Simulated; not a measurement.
The numbers come from plane-wave PAW DFT: PBE, spin-orbit coupling, 420 eV, 4×5×4 (shifted by 0.5, 0.5, 0.5 steps) k points, methfessel-paxton occupations (width 0.2624 eV). Nothing was relaxed.

Computed maps in the lattice plane spanned by a (left to right, 5.13 Å, 16 points from zero) and b (bottom to top, 5.05 Å, 15 points from zero), 121° apart, at height 0.781 along c. The fields are smooth PAW ones with compensation charges, not the true ones near nuclei.

Valence density. Digits on a logarithmic scale: 0 up to 0.03 e/Å³, each further digit a factor of 1.6, 9 from 1.3 e/Å³ up:
```
4689999633578765
5799997412345444
5799974100223344
4677641000134544
3444200001357764
2110000014799974
1000000147999963
0000000269999852
2100001479999632
5320001479986445
7520002456654688
8531123344347999
8533455532369999
6445788643589999
5469999743589997
```

Spin density, y component. Ten even steps from '0' (-0.08 e/Å³) to '9' (0.08 e/Å³):
```
2456355555555543
3565045555555432
4553345555555444
5554455555555444
5555555555555555
5555555555556555
5555555555698555
5555555555686555
5555555555885555
5555555555655555
5555555555555555
5555555555555564
5545555555554544
4445544555541296
3345424555444664
```

The cell is MgCrF₆. Which atoms lie within 0.2 Å of this plane, and where (fractions of a and b)?

F at (0.25, 0.91), F at (0.84, 0.10), F at (0.69, 0.48). The whole cell:
```
CELL_PARAMETERS angstrom
5.13322 -0.02371 0.01824
-2.58714 4.33364 0.03829
0.02938 -2.83407 4.41283
ATOMIC_POSITIONS crystal
Cr 0.03585 0.06993 0.03494
F 0.24980 0.91026 0.78116
F 0.84218 0.10323 0.77475
F 0.68561 0.47887 0.78856
F 0.75933 0.12160 0.20358
F 0.09716 0.83382 0.19834
F 0.33358 0.48986 0.27371
Mg 0.47824 0.99111 0.46560
```

Magnetic state (reached from a saved solution, and it need not be the lowest): Cr1 along (-0.32, -0.89, -0.34).

Origin: a strained cell with displaced atoms, so it need not be a known compound. Caveats: the k mesh is coarse if the cell is a metal; atoms or cell far from equilibrium; wide smearing.

The run behind this (8 atoms in its input) took 1.7 min on 4 threads (processor not recorded). The program was a development build.
